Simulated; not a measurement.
# Relaxing V3Ge

These are results of DFT PBE, scalar-relativistic, plane waves, PAW, not measurements. Cutoff 420 eV, Γ-centred k mesh, Gaussian smearing, no spin polarisation in the final step.

A relaxed cell is given with its space group left out.

```
V Ge
1.0
     3.79212    0.00000    0.00000
     0.00000    3.79212    0.00000
     0.00000    0.00000    3.79212
V Ge
3 1
Direct
  0.00000 0.50000 0.50000
  0.50000 0.00000 0.50000
  0.50000 0.50000 0.00000
  0.00000 0.00000 0.00000
```

Formation energies are uncorrected and refer to the elements' standard structures at the same level.

What space group does it have?

Pm-3m (No. 221). Conventional cell: a = 3.792 Å. Around V lie 4 Ge at 2.68 Å and 8 V at 2.68 Å; around Ge lie 12 V at 2.68 Å.

What is its formation energy per atom?

-0.21 eV/atom.

Is it a metal?

Yes, bands cross the Fermi level on the 12×12×12 mesh.

The final run used a 12×12×12 mesh on its 4-atom cell and 0.10 eV smearing. For metals, differences of a few meV/atom aren't resolved. The cell came from a trial start, so V3Ge may not exist in this structure.

Cost: 2 runs of about 0.38 core-minutes in all, on Intel Xeon 6975P-C (Granite Rapids) (shared hosts).